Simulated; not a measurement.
**Structures of MoAu3: which is lowest?**

Plane-wave DFT with scalar-relativistic PAW potentials, cutoff 420 eV, Γ-centred meshes chosen by cell and gap, Gaussian smearing with energies taken to zero width. Every cell was relaxed (cell and atoms) in a run of its own, within the symmetry of its start. Functional: PBE.

Relaxed structures (starts from databases or built by putting these elements on another compound's sites):
A. Fm-3m, 4 atoms in the computed cell, a = 6.526 Å; sites (symmetry × multiplicity) Mo m-3m × 4, Au -43m × 8 + m-3m × 4; start: built
B. P6/mmm, 4 atoms in the computed cell, a = 4.729 Å, c = 5.085 Å; sites (symmetry × multiplicity) Mo 6/mmm × 1, Au -6m2 × 2 + 6/mmm × 1; start: built

Problem. Rank them by energy. Could pressure change the order?

Solution.
```csv
structure,group,E − E(lowest) (meV/atom),V (Å³/atom),gap on mesh (eV)
A,Fm-3m,0.0,17.37,0.00
B,P6/mmm,374,24.62,0.00
```

A is lowest, 374 meV/atom under B. The lowest is also the densest of these, so pressure wouldn't bring one of the others in at first order. Other structures may lie lower than all of these, and vibrations aren't counted.

Spin-orbit coupling is left out, which matters for the bands of heavy elements.

Timing: of two timed runs behind this (PBE cell relaxation; inputs of 4 atoms), the shorter needed 45 s of wall time and the longer 98 s, on one thread of Arm Neoverse V1. Launch command: `dft run input.yaml --threads 1 --pin off --max-ram 2560MiB --backend cpu --events-out ev --progress --plain --runs-dir out`. The hosts were shared, and the program was a development build.
